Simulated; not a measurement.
## rocksalt-structured LaSb

Method: PBE with spin–orbit coupling; two-component spinors; PAW, 420 eV, 10×10×10 k-mesh, Gaussian smearing of 0.05 eV; PAW files: the program's generated set soft_2.

```xyz
2
Lattice="0.0000 3.2745 3.2745 3.2745 0.0000 3.2745 3.2745 3.2745 0.0000" Properties=species:S:1:pos:R:3 pbc="T T T"
La    3.2745    3.2745    3.2745
Sb    0.0000    0.0000    0.0000
```

The start was a prototype's sites filled with these elements; the Crystallography Open Database holds the compound in this structure.

The pressure at this geometry is -0.1 GPa.

Q: Which orbitals carry the states at the Fermi level, and how many states are there?

A: Within 0.1 eV of it: Sb 5p 49 %, La 5d 32 %, La 4f 17 % (shares among the projected shells). The density of states at the Fermi level is about 0.19 states/eV per cell, averaged over 0.3 eV.

Density of states (tetrahedra, averaged over 0.5 eV; states/eV per cell of 2 atoms; energy in eV from the Fermi level):

| E (eV) | DOS |
| --- | --- |
| -3.10 | 0.29 |
| -2.60 | 1.55 |
| -2.10 | 1.58 |
| -1.60 | 3.40 |
| -1.10 | 3.65 |
| -0.60 | 1.30 |
| -0.10 | 0.27 |
| 0.40 | 0.41 |
| 0.90 | 1.08 |
| 1.40 | 2.90 |

Formal charges La³⁺, Sb³⁻ balance and leave closed shells on every ion, yet the run finds no gap: the anions' valence bands overlap the cations' empty bands by 0.4 eV on the mesh. A better functional would shrink the overlap, but with one this large it would likely leave a semimetal or metal.

Wall time of the runs with 2 atoms in the input: PBE single point, 20 s; PBE single point with spin-orbit coupling, 33 s. They ran on 2 threads of Arm Neoverse N1. Launch command: `dft run input.yaml --threads 2 --pin off --max-ram 3072MiB --backend cpu --events-out ev --progress --plain --runs-dir out`. Each time covers all that its run computed. The hosts were shared with other jobs. The program was a development build.
